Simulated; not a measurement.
Level of theory: DFT PBE, scalar-relativistic, plane waves, PAW. Settings: cutoff 420 eV, Γ-centred meshes spaced at most about 0.3 Å⁻¹, and about 0.25 Å⁻¹ or finer for metals (2π included), Gaussian smearing. No spin polarisation in the final relaxations.

These are static total energies at zero pressure.

Two relaxed structures of Si₅C:

1.

```
CELL_PARAMETERS angstrom
0.00000 3.50545 3.50545
3.50545 0.00000 3.50545
3.50545 3.50545 0.00000
ATOMIC_POSITIONS crystal
Si 0.75000 0.75000 0.75000
Si 0.37457 0.87629 0.37457
Si 0.37457 0.37457 0.87629
Si 0.37457 0.37457 0.37457
Si 0.87629 0.37457 0.37457
C 0.00000 0.00000 0.00000
```

2.

```
CELL_PARAMETERS angstrom
4.43584 0.00000 0.00000
-2.21792 3.84155 0.00000
0.00000 0.00000 4.71348
ATOMIC_POSITIONS crystal
Si 0.33333 0.66667 0.00000
Si 0.66667 0.33333 0.00000
Si 0.33333 0.66667 0.50000
Si 0.66667 0.33333 0.50000
Si 0.00000 0.00000 0.50000
C 0.00000 0.00000 0.00000
```

Task: Which is lower in energy, and by how much?

Result: Cell 2 is lower, by 0.55 eV/atom. Cell 1 has space group F-43m (No. 216), 14.4 Å³/atom and no gap on its mesh; cell 2 has space group P6/mmm (No. 191), 13.4 Å³/atom and no gap. Counting Si atoms around C (those within 1.25 times the shortest such distance or 1.15 times the sum of covalent radii; the shortest distance is added where it is long for a bond), cell 1 has C 16 from 2.9 Å and cell 2 has C 8 from 2.4 Å. Cell 1 holds Si–Si bonds in all directions (shortest 2.47 Å); cell 2 holds Si–Si chains (shortest 2.36 Å). The denser one is the lower, and pressure would at first widen the difference. Even the lower one lies +0.85 eV/atom against the reference forms of the elements (uncorrected), so neither is stable at this level. In cell 1, Si on a site of symmetry -43m is surrounded by 12 Si at 2.91 Å and 4 C at 3.04 Å; around Si on a site of symmetry 3m lie 6 Si at 2.47–2.49 Å, 3 C at 2.91 Å and 3 Si at 2.91 Å; around C lie 16 Si at 2.91–3.04 Å (long contacts). In cell 2, Si on a site of symmetry -6m2 has 2 Si at 2.36 Å, 3 C at 2.56 Å and 3 Si at 2.56 Å; Si on a second site of symmetry -6m2 has 2 Si at 2.36 Å and 6 Si at 2.56 Å; C is surrounded by 2 Si at 2.36 Å and 6 Si at 2.56 Å; 1 more site not described. Both come from invented guesses. A third cell relaxed alike, in P2_1, lies 0.44 eV/atom below the lower of the two.

Cells relaxed within their symmetry can be saddle points.

Both cells deny carbon the short, directional bonds it forms with silicon in tetrahedral SiC. In cell 1 carbon sits in a large 16-fold silicon cage, where its compact 2s and 2p orbitals overlap only weakly with the neighbours. Cell 2 is in effect simple hexagonal silicon, a lattice type known from silicon under pressure, with carbon replacing part of the silicon. Its closest Si–C contacts are shorter, at 2.36 Å, but still well beyond a normal Si–C bond. The 0.55 eV/atom preference therefore probably reflects less poorly bonded carbon rather than good bonding in cell 2.

Symmetry fixes every atomic position in cell 2, so Si–C and Si–Si distances must stay equal despite the very different atomic sizes. The much lower energy of the P2_1 cell suggests that freer positions let carbon draw some silicon neighbours closer. That cell still lies above the elements, and because SiC is itself a bound compound, separation into SiC and silicon would be more favourable still than separation into the elements.

Time and hardware: 3 of the runs behind this (PBE cell relaxation; inputs of 6 to 12 atoms) needed 9.6 to 97 s of wall time each, on one thread of AMD EPYC 9B45 (Zen 5). Launch command: `dft run input.yaml --threads 1 --pin off --max-ram 2560MiB --backend cpu --events-out ev --progress --plain --runs-dir out`. The hosts were shared, and the program was a development build.
